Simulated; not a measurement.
# Cs started on a Ca site and Ca started on a Cs site in perovskite CsCaF3, 40 atoms, charge 0

How does the host give way around this defect, and what happens to the levels at the gap? The levels of theory are PBEsol, HSE06 and r²SCAN.

Method: density functional theory, PAW datasets, plane waves.

## Step 1: Starting point

40 atoms (8 Ca, 8 Cs, 24 F); a = 8.989 Å, b = 8.989 Å, c = 8.989 Å, α = 90.00°, β = 90.00°, γ = 90.00°. All atoms were shaken off their sites by about 0.02 Å along each axis. Defect site 1: (0.250, 0.250, 0.250). Defect site 2: (0.000, 0.000, 0.000).

Steps to follow: (2) PBEsol relaxation at the single k point (¼, ¼, ¼), on 8 threads of Arm Neoverse-V1; (3) HSE06 single point at the single k point (¼, ¼, ¼), on 8 threads of Arm Neoverse-V1; (4) r²SCAN single point at the single k point (¼, ¼, ¼), on 8 threads of Arm Neoverse-V1.

## Step 2: Relaxation of the positions (PBEsol)

Contents of in.yaml:

```yaml
crystal:
  lattice:
    - [8.988828, 0.000000, 0.000000]
    - [0.000000, 8.988828, 0.000000]
    - [0.000000, 0.000000, 8.988828]
  atoms:
    - { symbol: Ca, position: [0.001245, 0.003388, 0.001225] }
    - { symbol: Ca, position: [0.251146, 0.252685, 0.752930] }
    - { symbol: Ca, position: [0.250484, 0.747983, 0.244833] }
    - { symbol: Ca, position: [0.248018, 0.750977, 0.747894] }
    - { symbol: Ca, position: [0.752044, 0.251503, 0.250237] }
    - { symbol: Ca, position: [0.750184, 0.253014, 0.749715] }
    - { symbol: Ca, position: [0.748018, 0.748085, 0.249851] }
    - { symbol: Ca, position: [0.750120, 0.748169, 0.750095] }
    - { symbol: Cs, position: [0.995435, 0.001597, 0.503245] }
    - { symbol: Cs, position: [0.994652, 0.500534, 0.001565] }
    - { symbol: Cs, position: [0.001248, 0.498034, 0.500753] }
    - { symbol: Cs, position: [0.502415, 0.999161, 0.000571] }
    - { symbol: Cs, position: [0.501421, 0.001512, 0.499433] }
    - { symbol: Cs, position: [0.496113, 0.495698, 0.997486] }
    - { symbol: Cs, position: [0.500967, 0.498478, 0.504377] }
    - { symbol: Cs, position: [0.249006, 0.251221, 0.255650] }
    - { symbol: F, position: [0.247197, 0.249998, 0.001542] }
    - { symbol: F, position: [0.250424, 0.246824, 0.497898] }
    - { symbol: F, position: [0.255162, 0.751337, 0.006664] }
    - { symbol: F, position: [0.249151, 0.755190, 0.496722] }
    - { symbol: F, position: [0.751421, 0.249780, 0.000557] }
    - { symbol: F, position: [0.751958, 0.246312, 0.498232] }
    - { symbol: F, position: [0.753294, 0.748895, 0.002624] }
    - { symbol: F, position: [0.749321, 0.756937, 0.501134] }
    - { symbol: F, position: [0.001356, 0.252764, 0.252762] }
    - { symbol: F, position: [0.001389, 0.249492, 0.751328] }
    - { symbol: F, position: [0.000571, 0.750546, 0.255203] }
    - { symbol: F, position: [0.998724, 0.751559, 0.747376] }
    - { symbol: F, position: [0.499379, 0.248836, 0.245120] }
    - { symbol: F, position: [0.499834, 0.250479, 0.751527] }
    - { symbol: F, position: [0.496308, 0.746961, 0.248491] }
    - { symbol: F, position: [0.499952, 0.746636, 0.754467] }
    - { symbol: F, position: [0.251614, 0.002607, 0.250558] }
    - { symbol: F, position: [0.249641, 0.003820, 0.751554] }
    - { symbol: F, position: [0.250516, 0.498275, 0.251661] }
    - { symbol: F, position: [0.249405, 0.500634, 0.754032] }
    - { symbol: F, position: [0.752495, 0.997820, 0.245360] }
    - { symbol: F, position: [0.754916, 0.999924, 0.749427] }
    - { symbol: F, position: [0.750563, 0.499549, 0.254255] }
    - { symbol: F, position: [0.750198, 0.497763, 0.748706] }
  symmetry: { detect: false }
kpoints:
  mp_grid: { grid: [1, 1, 1], shift: [0.25, 0.25, 0.25] }
hamiltonian:
  xc: pbesol
scf:
  occupations: { method: fermi_dirac, width: 0.01 }
relax:
  f_tol: 0.03
  max_steps: 80
  escape_saddle: false
  adjacent_minimum: "off"
output:
  forces: true
  eigenvalues: true
  populations: true
```

On the command line:

```console
> dft run in.yaml --threads 8 --pin off --max-ram 13300MiB --runs-dir r --events-out ev --progress --plain
```

The runs that follow: HSE06 single point; r²SCAN single point.

Before running it: what results should come out? Wanted: for each run, top filled to lowest empty.

As calculated:

| level | time | top filled to lowest empty (eV) |
| --- | --- | --- |
| PBEsol, relaxation | 73 s (8 CPU threads) | 6.60 |
| HSE06 | 2.2 min (8 CPU threads) | 8.56 |
| r²SCAN | 27 s (8 CPU threads) | 7.36 |

| quantity | value |
| --- | --- |
| relaxation | 14 recorded steps, 8.05 eV gained |
| largest shift | 1.14 Å (F33) |

The relaxation lowers the energy by 8.05 eV; the largest shift is 1.14 Å (F33). At the same k points, PBEsol gives a spacing 1.96 eV smaller and r²SCAN gives a spacing 1.20 eV smaller than the 8.56 eV of HSE06. In a defect cell this spacing can involve defect levels, so it need not be the gap. The price of HSE06 is about 5.1 times the time of r²SCAN here.
